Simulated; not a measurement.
# GeF2: the band gap up the ladder of functionals

One table from this session's results is given with a row withheld; the runs are named, their logs left out.

Code: an electronic-structure code. PAW datasets, plane waves. The cell comes from a prototype generator: it can be a known phase or a hypothetical one. Spin polarisation is off.

## The cell

The cell was relaxed beforehand with r2SCAN.

The sheet's in-plane cell has a = 3.332 Å, b = 3.332 Å (γ = 120.0°), and its outermost atoms lie 2.45 Å apart along the normal. Around Ge lie 6 F at 2.28 Å; around F lie 3 Ge at 2.28 Å and 1 F at 2.45 Å.

Coordinates:

```cif
data_structure
_symmetry_space_group_name_H-M 'P 1'
_symmetry_Int_Tables_number 1
_cell_length_a 3.3321
_cell_length_b 3.3321
_cell_length_c 28.0264
_cell_angle_alpha 90.000
_cell_angle_beta 90.000
_cell_angle_gamma 120.000
_cell_volume 269.48
loop_
_atom_site_label
_atom_site_type_symbol
_atom_site_fract_x
_atom_site_fract_y
_atom_site_fract_z
_atom_site_occupancy
Ge1 Ge 0.33333 0.66667 0.32113 1
F1 F 0.66667 0.33333 0.36489 1
F2 F 0.66667 0.33333 0.27736 1
```
Two periodic directions, a and b.

The first run:

File input.yaml:

```yaml
crystal:
  lattice:
    - [3.3320570901, 0.0, 0.0]
    - [-1.666028545, 2.8856460869, 0.0]
    - [0.0, 0.0, 28.0263887176]
  atoms:
    - { symbol: Ge, position: [0.3333333333, 0.6666666667, 0.321125925] }
    - { symbol: F, position: [0.6666666667, 0.3333333333, 0.3648949373] }
    - { symbol: F, position: [0.6666666667, 0.3333333333, 0.2773569126] }
  periodic: [true, true, false]
kpoints:
  mp_grid: { grid: [12, 12, 1] }
  band_path:
    path:
      - [0, 0, 0]
      - [0.5, 0, 0]
      - [0.3333333333333, 0.3333333333333, 0]
      - [0, 0, 0]
    npoints: 10
hamiltonian:
  xc: pbe
scf:
  occupations: { method: fermi_dirac, width: 0.02 }
  n_extra_bands: 4
output:
  forces: true
  stress: true
  eigenvalues: true
```

Command:

```sh
$ dft run input.yaml --threads 2 --pin off --max-ram 29491MiB --backend cpu --events-out ev --progress --plain --runs-dir out
```

Among the steps run: PBE bands along the symmetry lines; r2SCAN at the same geometry; HSE06; PBE+SOC; PBE0 at the same geometry; LDA at the same geometry; HSE06+SOC; r2SCAN0 at the same geometry; Hartree-Fock at the same geometry.

One of the session's tables, all rows but one given; the rest of the session is left out.

```
       level  gap (eV)
         PBE         ?
      r2SCAN      3.08
       HSE06      3.85
     PBE+SOC      2.82
        PBE0      4.59
         LDA      2.80
   HSE06+SOC      3.83
     r2SCAN0      4.78
Hartree-Fock     10.45
```

Q: Estimate the row for PBE from the others.

**Answer.** gap (eV): 2.84. In the column «gap (eV)» it lies between PBE+SOC (2.82) and r2SCAN (3.08).

Meshes: PBE 12×12×1, r2SCAN 12×12×1, HSE06 6×6×1, PBE+SOC 12×12×1, PBE0 6×6×1, LDA 12×12×1, HSE06+SOC 6×6×1, r2SCAN0 6×6×1, Hartree-Fock 6×6×1

LDA gives the least gap, 2.80 eV, and Hartree-Fock the largest, 10.45 eV. PBE reaches 74 % of the HSE06 value, and r2SCAN 80 %. PBE0 lies 0.75 eV above HSE06, which differs from it by screening the long-range exchange.

To keep in mind: Warnings in the runs' records: stress exchange threshold loose, stress scf threshold loose, xc potential rough in thin density.

Run times: 9 timed runs behind this (inputs of 3 atoms) took 4.8 to 71 s of wall time each (median 31 s), on 2 threads of AMD EPYC 7R13 (Zen 3), plus one NVIDIA H100 GPU for 6 of the runs. Of these: LDA single point, 4.8 s on 2 threads; PBE band structure, 5.6 s on 2 threads; r2SCAN single point, 11 s on 2 threads; PBE0 single point, 31 s on one NVIDIA H100 GPU, with 2 threads; HSE06 single point, 40 s on one NVIDIA H100 GPU, with 2 threads; r2SCAN0 single point, 68 s on one NVIDIA H100 GPU, with 2 threads. Each time covers all that its run computed. The hosts were shared with other jobs. The program was a development build.
